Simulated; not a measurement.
A set of 12 reactions (ligand exchange), with CCSD(T)/CBS values in kJ/mol:

| reaction | ΔE |
| --- | --- |
| `O/C=N/[SiH3]` + `C=C(N)S` → `C=C(N)S[SiH3]` + `N=CO` | -15.3 |
| `N=C([SiH3])[SeH]` + `CC(F)S` → `CC(F)S[SiH3]` + `N=C[SeH]` | -53.0 |
| `[SiH3]N([SiH3])[Si]Cl` + H₂S → `S[Si]Cl` + `[SiH3]N[SiH3]` | 11.8 |
| `[NH2][ZnH]` + CH₃SH → `C[S][ZnH]` + NH₃ | -67.5 |
| `F[Si](F)([SiH3])Cl` + `F[SiH](F)S` → `F[SiH](F)S[SiH3]` + `F[SiH](F)Cl` | -69.1 |
| `B[SiH](C)BF` + `O[SiH2][SiH3]` → `FBO[SiH2][SiH3]` + `B[SiH2]C` | -177.7 |
| `C[SiH2]N[PH][AlH2]` + `[BH2][AlH][OH]` → `[BH2][AlH][O][SiH2]C` + `N[PH][AlH2]` | -55.5 |
| `C[SiH](F)CCl` + HCl → `C[SiH](F)Cl` + `CCl` | -109.9 |
| `[CH3][Al]([Cl])[BH]S` + HCl → `[CH3][Al]([Cl])[Cl]` + `BS` | -184.7 |
| `F[Si](F)([SiH3])Cl` + `OC[TeH]` → `[SiH3]OC[TeH]` + `F[SiH](F)Cl` | -91.6 |
| `C[B](C)[AlH2]` + `CC(C)(C)O` → `CC(C)(C)[O][AlH2]` + `CBC` | -177.7 |
| `C[Si@H](O)O[Si@@H](O)F` + `BO` → `BO[SiH](O)F` + `C[SiH](O)O` | 36.3 |

Computed with an electronic-structure code on PBE0-D4/def2-TZVP structures; ΔE is electronic, products minus reactants. CCSD(T)/CBS is the MP2 limit (def2-TZVPP, def2-QZVPP) plus CCSD(T) − MP2 in def2-TZVPP, frozen cores. This one scheme is used for every species. DFT in def2-TZVPP. B3LYP here is the variant with VWN-RPA as its local correlation; programs differ in this. def2 core potentials past Kr. For Se, Te outer-core shells are correlated without core-valence functions, which leaves a few kJ/mol of doubt a bond. Scalar relativity is left out up to krypton. One conformer a species, not always the lowest.

(1) Give the mean, mean absolute and largest difference (level minus CCSD(T)/CBS, kJ/mol) for: PBE0-D4, B3LYP-D4, ωB97M-V, B2PLYP, PBE, r2SCAN, B3LYP, MP2/def2-TZVPP, SCS-MP2/def2-TZVPP, CCSD(T)/def2-TZVPP, HF/def2-QZVPP, HF/CBS(def2), MP2/CBS(def2), CCSD/CBS(def2). (Best estimate.)

The largest T1 diagnostic in the set is 0.016, for `[NH2][ZnH]` (customary mark 0.02).

CCSD(T)/CBS is a level of theory with its own doubt, and the functionals carry their triple-zeta basis error, so these figures describe this set and don't rank the functionals.

Answers

(1) The calculation gave: 
| level | mean | mean absolute | largest |
| --- | --- | --- | --- |
| PBE0-D4 | 3.6 | 6.7 | 20.0 |
| B3LYP-D4 | 0.3 | 2.7 | 7.0 |
| ωB97M-V | -0.9 | 1.9 | -4.6 |
| B2PLYP | -2.1 | 4.5 | 7.6 |
| PBE | 6.5 | 10.1 | 29.8 |
| r2SCAN | -0.6 | 3.9 | 9.9 |
| B3LYP | -1.2 | 6.1 | -16.2 |
| MP2/def2-TZVPP | -2.7 | 5.1 | -10.7 |
| SCS-MP2/def2-TZVPP | -3.0 | 5.6 | -12.8 |
| CCSD(T)/def2-TZVPP | 1.4 | 2.0 | 5.0 |
| HF/def2-QZVPP | -11.7 | 14.5 | -24.9 |
| HF/CBS(def2) | -11.8 | 14.5 | -25.0 |
| MP2/CBS(def2) | -4.1 | 4.7 | -10.8 |
| CCSD/CBS(def2) | -1.4 | 1.8 | -3.2 |

Wall-clock times of runs on species here (2 to 17 atoms): PBE0-D4/def2-TZVPP single point (45 runs), 0.2 to 11 s each on 2 to 4 threads, plus one NVIDIA H100 GPU for 2 of the runs; wB97M-V/def2-TZVPP single point (45 runs), 0.7 to 22 s each on 2 to 4 threads, plus one NVIDIA H100 GPU for 2 of the runs; MP2/def2-QZVPP single point (33 runs), 6.5 to 50 s each on 2 to 4 threads, plus one NVIDIA H100 GPU for 2 of the runs; PBE0-D4/def2-TZVP vibrational analysis (34 runs), 1.5 s to 4.6 min each on 2 to 4 threads. They ran on various AMD EPYC, Arm Neoverse and Intel Xeon processors (where recorded). Some hosts and some GPUs were shared with other jobs. The program was a development build.
